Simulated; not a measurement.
This AlIn₅Sb₆ structure is the end of a relaxation. The cell was found from a structure generator's guess, not taken from experiment.

All numbers below come from an electronic-structure code, DFT PBE, scalar-relativistic, plane waves, PAW. Cutoff 420 eV, Γ-centred mesh, Gaussian smearing, no spin polarisation.

```xyz
12
Lattice="4.6399 0.0000 0.0000 0.0000 4.6399 0.0000 0.0000 0.0000 19.7088" Properties=species:S:1:pos:R:3 pbc="T T T"
Al    0.0000    0.0000    0.0000
In    0.0000    0.0000   13.2086
In    2.3199    2.3199   16.5596
In    2.3199    2.3199    3.1492
In    0.0000    0.0000    6.5003
In    2.3199    2.3199    9.8544
Sb    2.3199    0.0000   18.2486
Sb    0.0000    2.3199    1.4602
Sb    2.3199    0.0000    4.8238
Sb    0.0000    2.3199    8.1772
Sb    2.3199    0.0000   11.5316
Sb    0.0000    2.3199   14.8850
```

Formation energies are uncorrected and refer to the elements' standard structures at the same level.

(1) What space group does it have?

(2) How far does it lie from the elements in energy?

(3) Is it a metal?

Answers

(1) P-4m2 (No. 115), with Al and In ordered on zinc blende sites. Conventional cell: a = 4.640 Å, c = 19.709 Å. Al has 4 Sb at 2.74 Å; In on a site of symmetry 2mm is surrounded by 4 Sb at 2.86 Å; around In on a second site of symmetry 2mm lie 4 Sb at 2.86–2.87 Å; around Sb on its first site lie 2 Al at 2.74 Å and 2 In at 2.87 Å; 3 more sites not described.

(2) −0.13 eV/atom. A negative formation energy is needed for stability but isn't enough: competing phases decide.

(3) There is no gap on the 8×8×2 mesh, but valence and conduction bands meet within 0.015 eV, so at this level it has a zero gap rather than a metal's Fermi surface.

The last run used an 8×8×2 mesh (in the run's order of axes) for its 12-atom cell and Gaussian smearing of 0.10 eV. Spin–orbit coupling, which can matter for Sb, is left out. The zero gap may come from the functional, which often closes small gaps. A later test with randomly moved atoms came back to the same energy, though modes that don't fit the test's cell weren't probed.

Wall times with 12 atoms in the input, where recorded: PBE single point, 3.4 s; PBE cell relaxation, 46 s. They ran on 4 threads of Intel Xeon Platinum 8488C (Sapphire Rapids). Launch command: `dft run input.yaml --threads 4 --pin off --max-ram 8192MiB --backend cpu --events-out ev --progress --plain --runs-dir out`. This isn't a like-for-like benchmark. The hosts were shared with other jobs. The program was a development build.
